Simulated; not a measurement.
Computed with DFT PBE, scalar-relativistic, plane waves, PAW. Each cell gets a short relaxation within its symmetry: 420 eV, a coarse mesh through Γ, smearing of 0.15 eV, at most 16 steps to 0.08 eV/Å and 0.8 GPa. No spin polarisation. Energies are free energies per atom, good to about 0.1 eV/atom between metallic cells, end volumes are rough, and groups of ends are read at 0.1 Å.

Two unrelaxed guesses for Cd4Sb2O:

A.

```yaml
crystal:
  lattice:
    - [-2.25000, 2.25000, 7.77500]
    - [2.25000, -2.25000, 7.77500]
    - [2.25000, 2.25000, -7.77500]
  atoms:
    - { symbol: Cd, position: [0.50000, 0.00000, 0.50000] }
    - { symbol: Cd, position: [0.00000, 0.50000, 0.50000] }
    - { symbol: Cd, position: [0.85000, 0.85000, 0.00000] }
    - { symbol: Cd, position: [0.15000, 0.15000, 0.00000] }
    - { symbol: Sb, position: [0.35000, 0.35000, 0.00000] }
    - { symbol: Sb, position: [0.65000, 0.65000, 0.00000] }
    - { symbol: O, position: [0.00000, 0.00000, 0.00000] }
```

B.

```yaml
crystal:
  lattice:
    - [-2.17946, 2.17946, 7.04055]
    - [2.17946, -2.17946, 7.04055]
    - [2.17946, 2.17946, -7.04055]
  atoms:
    - { symbol: Cd, position: [0.00000, 0.50000, 0.50000] }
    - { symbol: Cd, position: [0.50000, 0.00000, 0.50000] }
    - { symbol: Cd, position: [0.15460, 0.15460, 0.00000] }
    - { symbol: Cd, position: [0.84540, 0.84540, 0.00000] }
    - { symbol: Sb, position: [0.35380, 0.35380, 0.00000] }
    - { symbol: Sb, position: [0.64620, 0.64620, 0.00000] }
    - { symbol: O, position: [0.00000, 0.00000, 0.00000] }
```

**Question.** Which is lower as given, and which after relaxing?

**Answer.** As given, A is lower by 0.19 eV/atom. Relaxed, both reach the same group and a like arrangement, but the cells still differ (a = 4.856 Å, c = 14.032 Å against a = 4.732 Å, c = 14.570 Å), so at the screen's loose tolerances they are two strained forms of one type, 0.01 eV/atom apart, too close to order. A goes from I4/mmm at 22.5 Å³/atom to I4/mmm at 23.6 Å³/atom and gains 0.07 eV/atom. B goes from I4/mmm at 19.1 Å³/atom to I4/mmm at 23.3 Å³/atom and gains 0.25 eV/atom. The closest pair in A goes from Cd–O at 2.25 Å to Cd–O at 2.28 Å. The closest pair in B goes from Cd–O at 2.18 Å to Cd–O at 2.37 Å. At the end, in A: Cd on a site of symmetry mmm has 2 O at 2.43 Å and 4 Sb at 3.11 Å; Sb has 1 Cd at 2.79 Å, 4 Cd at 3.11 Å and 4 Cd at 3.45 Å; O has 2 Cd at 2.28 Å and 4 Cd at 2.43 Å; 1 more site not described.

These runs have no spin–orbit coupling, which can matter for Sb.

Time and hardware: of two of the runs behind this (PBE cell relaxation; inputs of 7 atoms), the shorter needed 55 s of wall time and the longer 72 s, on one thread of Arm Neoverse V2. Launch command: `dft run input.yaml --threads 1 --pin off --max-ram 2560MiB --backend cpu --events-out ev --progress --plain --runs-dir out`. The hosts were shared with other jobs. The program was a development build.
